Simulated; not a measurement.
## What a trial cell of CaAlSiH relaxes into

Theory: DFT PBE, scalar-relativistic, plane waves, PAW. Cutoff 420 eV, Γ-centred k mesh, Gaussian smearing, no spin polarisation in the final step.

The start is a random cell of CaAlSiH without symmetry, drawn with lower limits on the distances.

```yaml
crystal:
  lattice:
    - [3.86031, 0.00000, 0.00000]
    - [2.02263, 4.09009, 0.00000]
    - [2.23774, -0.63442, 4.42858]
  atoms:
    - { symbol: Ca, position: [0.78189, 0.67203, 0.58834] }
    - { symbol: Al, position: [0.91304, 0.00296, 0.86163] }
    - { symbol: Si, position: [0.54646, 0.29394, 0.25858] }
    - { symbol: H, position: [0.58878, 0.07042, 0.66214] }
```

Steps on the 6×4×4 mesh (4 atoms). 12 of 23 steps are shown, and the free energy counts from the last. Trial steps that were taken back and renewals of the plane-wave basis can be among the rows.

```csv
step,ΔF (meV/atom),V (Å³/atom),P (GPa),largest force component (eV/Å)
1,1377.0,17.48,27.00,4.902
3,547.7,19.90,6.76,0.706
5,315.9,20.89,0.71,0.368
7,158.7,20.06,0.12,0.296
9,104.4,19.84,1.14,0.261
11,76.7,20.52,-0.87,0.273
13,49.8,19.78,0.25,0.183
15,47.6,19.81,0.05,0.092
17,11.5,19.80,1.44,0.040
19,1.0,20.35,-0.08,0.026
21,0.3,20.29,-0.13,0.027
23,0.0,20.18,0.00,0.030
```

A final relaxation ran on a 14×14×8 mesh. The relaxed crystal, P1 (No. 1):

```
Ca Al Si H
1.0
     4.02583    0.00000    0.00000
     1.91036    3.61739    0.00000
     1.88777    1.20100    5.53790
Ca Al Si H
1 1 1 1
Direct
  0.30522 0.38045 0.40125
  0.07416 0.15202 0.00974
  0.53185 0.62405 0.79123
  0.25860 0.47280 0.75844
```

- Volume per atom: 20.16 Å³
- Density: 1.98 g/cm³
- Energy over the elements: -0.05 eV/atom
- Gap on the 14×14×8 mesh: 0 eV (a metal)

Energies over the elements count from the elements' standard structures at the same level (H₂ as a molecule), with no empirical corrections.

The final run used a 14×14×8 mesh on its 4-atom cell and 0.10 eV smearing. For metals, differences of a few meV/atom aren't resolved.

A structure relaxed within its symmetry needn't be a true minimum.

Cost: 3 runs of about 11 core-minutes in all, on Arm Neoverse V2 (shared hosts).